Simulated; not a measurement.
**Run, CdCu2SnS4**

input.yaml

```yaml
crystal:
  lattice:
    - [0.010444, 5.612863, -0.012796]
    - [5.58869, 0.010444, 0.12848]
    - [2.673989, 2.82416, -5.544011]
  atoms:
    - { symbol: S, position: [0.402285, 0.372102, 0.734633] }
    - { symbol: S, position: [0.601888, 0.124914, 0.276223] }
    - { symbol: S, position: [0.856396, 0.877492, 0.737855] }
    - { symbol: S, position: [0.120042, 0.594312, 0.26064] }
    - { symbol: Sn, position: [0.506007, 0.524948, 0.992257] }
    - { symbol: Cd, position: [0.996234, 0.995871, 0.986248] }
    - { symbol: Cu, position: [0.744305, 0.229398, 0.495728] }
    - { symbol: Cu, position: [0.231934, 0.762915, 0.495158] }
kpoints:
  mp_grid: { grid: [4, 4, 3], shift: [0.0, 0.0, 0.0] }
magnetization:
  spin_polarized: true
scf:
  occupations: { method: fermi_dirac }
  lower_state_search: "off"
  max_iter: 200
hamiltonian:
  pseudopotentials: { kind: paw }
  xc: r2scan
  hubbard:
    projectors: all-electron-ortho-atomic
    sites: [{ species: Cu, l: d, u_eff: 4.37 }]
basis:
  ecutwfc: 500
  fft_grid_basis: typed
output:
  forces: true
  stress: true
  eigenvalues: true
  bader: true
  populations: true
  elf: true
  write_potential: true
  volumetric_format: npy
  dos:
    e_range: [-12, 8]
    de: 0.05
    projected: { site_lists: { Cd: [Cd], Cu: [Cu], S: [S], Sn: [Sn] } }
checkpoint:
  read: saved_state
```

The saved state is an earlier solution for the same cell, perhaps on another mesh. The state carries no moments; the state need not be the lowest.

Excerpt of what it printed:

```
SCF iter   1: F=-31195.5732 eV  Δρ=1.39e-3  dr2=1.15e-3  dr2_τ=3.27e-4  dr2_m=0.00e0  M=0.000 μB ∫|m|=0.000 μB
SCF iter   2: F=-31195.5744 eV  Δρ=1.00e-3  dr2=6.06e-4  dr2_τ=1.56e-4  dr2_m=0.00e0  M=0.000 μB ∫|m|=0.000 μB
SCF iter   3: F=-31195.5747 eV  Δρ=1.26e-4  dr2=6.73e-5  dr2_τ=1.56e-6  dr2_m=0.00e0  M=0.000 μB ∫|m|=0.000 μB
SCF iter   4: F=-31195.5747 eV  Δρ=6.44e-5  dr2=1.60e-5  dr2_τ=4.05e-7  dr2_m=0.00e0  M=0.000 μB ∫|m|=0.000 μB
SCF iter   5: F=-31195.5747 eV  Δρ=2.98e-5  dr2=3.79e-6  dr2_τ=7.70e-8  dr2_m=0.00e0  M=0.000 μB ∫|m|=0.000 μB
SCF iter   6: F=-31195.5747 eV  Δρ=1.25e-5  dr2=7.03e-7  dr2_τ=4.85e-9  dr2_m=0.00e0  M=0.000 μB ∫|m|=0.000 μB
SCF iter   7: F=-31195.5747 eV  Δρ=1.05e-5  dr2=5.01e-7  dr2_τ=4.91e-9  dr2_m=0.00e0  M=0.000 μB ∫|m|=0.000 μB
SCF iter   8: F=-31195.5747 eV  Δρ=5.32e-6  dr2=1.40e-7  dr2_τ=7.96e-10  dr2_m=0.00e0  M=0.000 μB ∫|m|=0.000 μB
SCF iter   9: F=-31195.5747 eV  Δρ=1.24e-6  dr2=6.96e-9  dr2_τ=1.65e-10  dr2_m=0.00e0  M=0.000 μB ∫|m|=0.000 μB
Magnetization: 0.0000 μB (48.0000 up, 48.0000 down)
Absolute magnetization: 0.0000 μB (∫|ρ↑−ρ↓|)
Spin contamination: 0.0000 ħ² per cell (⟨S²⟩ above its minimum at these occupations)
Per-site moments (μB) at R_I (Å): [(0.0, 0.9491), (0.0, 0.9079), (0.0, 0.9538), (0.0, 0.9557), (0.0, 0.9538), (0.0, 0.9964), (0.0, 0.9079), (0.0, 0.9613)]
Free energy (F): -31195.5747 eV
Harris-Foulkes:  -31195.5747 eV  (|F-HF|=2.73e-10)
Internal energy: -31195.5737 eV  (E = F + TS)
E sigma→0 (E₀):  -31195.5742 eV
Entropy (-TS):   -0.0010 eV (-0.122 meV/atom)
Fermi energy:    7.6744 eV
--- Per-component energies (eV) ---
  E_band       = -1759.3426
  E_kinetic    = 1719.6108
  E_local      = -17069.0655  (includes V_loc(G=0)·N_el)
  E_nonlocal   = 937.8598
  E_hartree    = 7794.7446
  E_xc         = -1071.3018
  E_vxc        = -968.4413  (∫ρ·V_xc dr)
  E_hubbard    = 0.5011  (on-site DFT+U / exact-exchange correction)
  E_vhub       = -42.1900  (the Hubbard potential's part of the band-sum identity)
  E_paw        = -14091.6484  (= ΣΔE_a)
  E_vpaw       = -1985.1719  (= ΣTr[D̂ρ^β])
  E_aug_tail   = 0.0003  (compensation charges beyond the density's cutoff)
  E_vtau       = 58.5554  (kinetic-family band-sum trace: ∫τ·v_τ [+ j·A + Jᵃ·Aᵃ] dr)
  E_ewald      = -9415.4039
  E_core_change = -0.8707  (= ΣΔE_core)
  E_smearing   = -0.0010  (= −TS)
--- Forces (eV/Å), atoms counted from 1 ---
  atom   1  S      0.7500    -0.2623    -0.0107
  atom   2  S     -0.2673    -0.7514     0.8347
  atom   3  S      0.0238     0.5587     1.3601
  atom   4  S      0.9102    -0.6745    -0.8982
  atom   5  Sn    -2.2947    -0.0644    -0.6212
  atom   6  Cd     0.6751     0.6317    -0.7146
  atom   7  Cu     0.3951     0.3158    -0.0592
  atom   8  Cu    -0.1922     0.2465     0.1091
--- Stress (GPa, compression-positive) ---
       -0.1298       0.8936      -2.4699
        0.8936       0.5570       1.5206
       -2.4699       1.5206      -0.1370
  P = ⅓ Tr σ = 0.0967 GPa (0.967 kbar)
--- Löwdin populations: 8 sites ---
  site symbol       q [e]    m [muB]
     0      S      6.7073     0.0000
     1      S      6.7014     0.0000
     2      S      6.6314     0.0000
     3      S      6.6571     0.0000
     4     Sn     13.1070     0.0000
     5     Cd     18.6921     0.0000
     6     Cu     18.4324     0.0000
     7     Cu     18.4612     0.0000
  spilling = 0.0064 (of n_electrons = 96.0000)
--- Bader charges: 8 sites ---
  site symbol  charge [e]  shift [e]    m [muB]
     0      S     -0.8914     0.0009     0.0000
     1      S     -0.8736     0.0005     0.0000
     2      S     -0.8525     0.0013     0.0000
     3      S     -0.8901     0.0009     0.0000
     4     Sn      1.5815     0.0045     0.0000
     5     Cd      0.9378     0.0033     0.0000
     6     Cu      0.4956     0.0007     0.0000
     7     Cu      0.4927     0.0010     0.0000
```

Total energies depend on the potentials used, so only differences within one code and one set of settings carry meaning.

Origin: a cell with some sites substituted, so it need not be a known compound. Caveats: the input typed no starting moments; atoms or cell far from equilibrium.

The run behind this (8 atoms in its input) took 2 min of wall time on one thread (processor not recorded). The program was a development build.
